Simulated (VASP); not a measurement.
# Si (Fd-3m) in VASP: a series of runs

Runs on Si. Level: LDA. Tasks: single point, relaxation of cell and atoms.

All numbers are computed with VASP 6.6.1; they aren't measurements. Logs are shortened: lines on timing, memory, paths and dates and some standing lists are left out, and cuts for length are marked.

## 1. The cell of the first run

The structure is cubic, space group Fd-3m (No. 227). Conventional cell: a = 5.384 Å, b = 5.384 Å, c = 5.384 Å, α = 90.00°, β = 90.00°, γ = 90.00°. Si (site symmetry -43m) has 4 Si at 2.33 Å within 3.1 Å.

## 2. Single point, LDA

INCAR reads:

```
SYSTEM = Si
PREC = Accurate ; ENCUT = 500
EDIFF = 1E-6 ; ISMEAR = -1
SIGMA = 0.05 ; LREAL = .FALSE.
LASPH = .TRUE. ; NELM = 120
ALGO = Normal ; ISIF = 2
LWAVE = .FALSE. ; LCHARG = .FALSE.
GGA = CA ; NBANDS = 11
GGA_COMPAT = .FALSE.
```

KPOINTS reads:

```
Automatic mesh
0
G
  8 8 8
  0 0 0
```

POSCAR reads:

```
Si
1.0
    0.0000000000      2.6919015247      2.6919015247
    2.6919015247      0.0000000000      2.6919015247
    2.6919015247      2.6919015247      0.0000000000
Si
2
Direct
    1.0000000000      1.0000000000      1.0000000000
    0.2500000000      0.2500000000      0.2500000000
```

Potentials or basis: VASP PAW LDA potentials, release 64 (Si).

Launch:

```console
$ cat potpaw_LDA.64/Si/POTCAR > POTCAR
$ mpirun -np 1 vasp_std > vasp.out
```

OUTCAR:

```text
SYSTEM = Si
   PREC = Accurate
   ENCUT = 500
   EDIFF = 1E-6
   ISMEAR = -1
   LREAL = .FALSE.
   LASPH = .TRUE.
   NELM = 120
   ISIF = 2
   GGA = CA

 ion  position               nearest neighbor table
   1  0.000  0.000  0.000-   2 2.33   2 2.33   2 2.33   2 2.33
   2  0.250  0.250  0.250-   1 2.33   1 2.33   1 2.33   1 2.33

  LATTYP: Found a face centered cubic cell.
 ALAT       =     5.3838030494

  Lattice vectors:

 A1 = (   0.0000000000,   2.6919015247,   2.6919015247)
 A2 = (   2.6919015247,   0.0000000000,   2.6919015247)
 A3 = (   2.6919015247,   2.6919015247,   0.0000000000)

Analysis of symmetry for initial positions (statically):
=====================================================================
 Subroutine PRICEL returns:
 Original cell was already a primitive cell.

 Routine SETGRP: Setting up the symmetry group for a
 face centered cubic supercell.

 Subroutine GETGRP returns: Found 48 space group operations
 (whereof 24 operations were pure point group operations)
 out of a pool of 48 trial point group operations.

The static configuration has the point symmetry T_d .
 The point group associated with its full space group is O_h .

Analysis of symmetry for dynamics (positions and initial velocities):
=====================================================================
 Subroutine PRICEL returns:
 Original cell was already a primitive cell.

 Routine SETGRP: Setting up the symmetry group for a
 face centered cubic supercell.

 Subroutine GETGRP returns: Found 48 space group operations
 (whereof 24 operations were pure point group operations)
 out of a pool of 48 trial point group operations.

The dynamic configuration has the point symmetry T_d .
 The point group associated with its full space group is O_h .

 Subroutine INISYM returns: Found 48 space group operations
 (whereof 24 operations are pure point group operations),
 and found     1 'primitive' translations

----------------------------------------------------------------------------------------

                                     Primitive cell

  volume of cell :      39.0128

  direct lattice vectors                    reciprocal lattice vectors
     0.000000000  2.691901525  2.691901525    -0.185742307  0.185742307  0.185742307
     2.691901525  0.000000000  2.691901525     0.185742307 -0.185742307  0.185742307
     2.691901525  2.691901525  0.000000000     0.185742307  0.185742307 -0.185742307

  length of vectors
     3.806923645  3.806923645  3.806923645     0.321715113  0.321715113  0.321715113
[... 83 lines left out ...]
   EDIFFG = 0.1E-04   stopping-criterion for IOM
   NSW    =      0    number of steps for IOM
   IBRION =     -1    ionic relax: 0-MD 1-quasi-New 2-CG
   NFREE  =      0    steps in history (QN), initial steepest desc. (CG)
   ISIF   =      2    stress and relaxation
   ISYM   =      2    0-nonsym 1-usesym 2-fastsym
   POTIM  = 0.5000    time-step for ionic-motion
   TEBEG  =    0.0;   TEEND  =   0.0 temperature during run
   PSTRESS=    0.0 pullay stress
   NELECT =       8.0000    total number of electrons
   NUPDOWN=      -1.0000    fix difference up-down
   EMIN   =  10.00;   EMAX   =-10.00  energy-range for DOS
   EFERMI =   0.00;   METHOD = LEGACY
   ISMEAR =    -1;   SIGMA  =   0.05  broadening in eV -4-tet -1-fermi 0-gaus
   EFERMI_NEDOS =   21; number of points for ismear=-14 and -15
   IALGO  =     38    algorithm
   IMIX   =      4    mixing-type and parameters
     AMIX     =   0.40;   BMIX     =  1.00
     AMIX_MAG =   1.60;   BMIX_MAG =  1.00
  volume/ion in A,a.u.               =      19.51       131.64
  Fermi-wavevector in a.u.,A,eV,Ry     =   0.965389  1.824321 12.680301  0.931976
  Thomas-Fermi vector in A             =   2.095101
   LORBIT       =      0    0 simple, 1 ext, 2 COOP (PROOUT), +10 PAW based schemes
   GGA     = CA    functional components
   LHFCALC =     F    Hartree Fock is set to
   AEXX    =    0.0000 exact exchange contribution
   IVDW    =     0    specifies the selected vdW correction
   LEPSILON=     F    determine dielectric tensor
   LRPA    =     F    only Hartree local field effects (RPA)
 non-spin polarized calculation
  energy-cutoff  :      500.00
  volume of cell :       39.01
 maximum number of plane-waves:      1002
   NGX = 13   NGY = 13   NGZ = 13

 number of electron       8.0000001 magnetization

 Free energy of the ion-electron system (eV)
  ---------------------------------------------------
  ext. energy  EPLUGINS =         0.00000000
  ---------------------------------------------------
  free energy    TOTEN  =       -11.91414611 eV

  energy without entropy =      -11.91404949  energy(sigma->0) =      -11.91409780

 E-fermi :   6.2547     XC(G=0):  -9.7033

 val. band max:        6.0398870197   @ k =   0.0000   0.0000   0.0000
 cond. band min:       6.5132264819   @ k =   0.3750   0.3750   0.0000
 fundamental gap:      0.4733394622
 Fermi energy:         6.2546982770

 k-point     1 :       0.0000    0.0000    0.0000
  band No.  band energies     occupation
      1      -6.0973      2.00000
      2       6.0399      1.97313
      3       6.0399      1.97313
      4       6.0399      1.97313
      5       8.5741      0.00000
      6       8.5741      0.00000
      7       8.5741      0.00000
      8       9.5493      0.00000
      9      13.7801      0.00000
     10      13.7801      0.00000
     11      13.8277      0.00000
[... 309 lines left out ...]
 k-point    24 :      -0.3750    0.2500    0.1250
  band No.  band energies     occupation
      1      -3.1434      2.00000
      2      -0.8551      2.00000
      3       2.4961      2.00000
      4       3.8156      2.00000
      5       9.0728      0.00000
      6       9.0815      0.00000
      7      11.9624      0.00000
      8      13.1361      0.00000
      9      13.4520      0.00000
     10      16.6083      0.00000
     11      17.8072      0.00000

 [... further k-points ...]
[... 5 lines left out ...]
  --------------------------------------------------------------------------------------
  -------------------------------------------------------------------------------------
  Total        0.2568262      0.2568262      0.2568262     -0.0000000     -0.0000000      0.0000000
  in kB       10.5473281     10.5473281     10.5473281     -0.0000000     -0.0000000      0.0000000
  external PRESSURE =      10.5473281 kB  Pullay stress =       0.0000000 kB

 VOLUME and BASIS-vectors are now :
 -----------------------------------------------------------------------------
  energy-cutoff  :      500.00
  volume of cell :       39.01
      direct lattice vectors                 reciprocal lattice vectors
     0.000000000  2.691901525  2.691901525    -0.185742307  0.185742307  0.185742307
     2.691901525  0.000000000  2.691901525     0.185742307 -0.185742307  0.185742307
     2.691901525  2.691901525  0.000000000     0.185742307  0.185742307 -0.185742307

 POSITION                                       TOTAL-FORCE (eV/Angst)
 -----------------------------------------------------------------------------------
      0.00000      0.00000      0.00000         0.000000      0.000000      0.000000
      1.34595      1.34595      1.34595        -0.000000     -0.000000     -0.000000
 -----------------------------------------------------------------------------------
    total drift:                                0.000000      0.000000     -0.000000

  FREE ENERGIE OF THE ION-ELECTRON SYSTEM (eV)
  ---------------------------------------------------
  free  energy   TOTEN  =       -11.9141461124 eV

  energy  without entropy=      -11.9140494915  energy(sigma->0) =      -11.91409780
```

stdout:

```text
POSCAR found type information on POSCAR Si
 POSCAR found :  1 types and       2 ions
 scaLAPACK will be used
 LDA part: xc-table for (Slater(with rela. corr.)+CA(PZ))
 , standard interpolation
 POSCAR, INCAR and KPOINTS ok, starting setup
 FFT: planning ... GRIDC
 FFT: planning ... GRID_SOFT
 FFT: planning ... GRID
 WAVECAR not read
 entering main loop
```

Run time: 5.3 s. Hardware: 1 thread of AMD EPYC 9R45 (Zen 5), shared host; peak memory 0.1 GiB.

Results:

```
Free energy            : -11.9141 eV
Pressure               : 1.1 GPa
Band gap on the k mesh : 0.47 eV, indirect (least direct gap 2.53 eV)
```

A k mesh can miss the band edges. Expect the measured gap to be larger: semilocal functionals such as LDA lack the derivative discontinuity.

## 3. Single point, LDA

This run uses another cell than the first one, of 19.70 Å³/atom, 1.010 times its volume.

INCAR reads:

```
ALGO = Normal
EDIFF = 1E-6
ENCUT = 500
GGA_COMPAT = False
ISIF = 2
ISMEAR = -1
LASPH = True
LCHARG = False
LREAL = False
LWAVE = False
NBANDS = 11
NELM = 120
PREC = Accurate
SIGMA = 0.05
```

KPOINTS reads:

```
k-points
0
Gamma
  8 8 8
```

POSCAR reads:

```
Si
1.0
    0.0000000000      2.7009348190      2.7009348190
    2.7009348190      0.0000000000      2.7009348190
    2.7009348190      2.7009348190      0.0000000000
Si
2
Direct
    1.0000000000      1.0000000000      1.0000000000
    0.2500000000      0.2500000000      0.2500000000
```

Potentials or basis: VASP PAW LDA potentials, release 64 (Si).

Launch:

```console
$ cat potpaw_LDA.64/Si/POTCAR > POTCAR
$ mpirun -np 1 vasp_std > vasp.out
```

Wall time 15 s (1 thread of AMD EPYC, shared host); peak memory 0.1 GiB.

It converged, with:

* Free energy: -11.9155 eV
* Pressure: 0.1 GPa
* Band gap on the k mesh: 0.49 eV, indirect (least direct gap 2.53 eV)

Levels at points of the mesh, in eV from the valence-band top:
```
           k point  band 1  band 2  band 3  band 4  band 5  band 6  band 7  band 8  band 9
(0.00, 0.00, 0.00)  -12.07    0.00    0.00    0.00    2.53    2.53    2.53    3.39    7.74
(0.50, 0.00, 0.00)   -9.69   -7.07   -1.21   -1.21    1.49    3.28    3.28    7.54   10.56
(0.50, 0.50, 0.00)   -7.87   -7.87   -2.90   -2.90    0.57    0.57   10.11   10.11   10.97
```

A k mesh can miss the band edges. As with any semilocal functional, this LDA gap is likely too small.

(Part 1 of 2 ends here.)
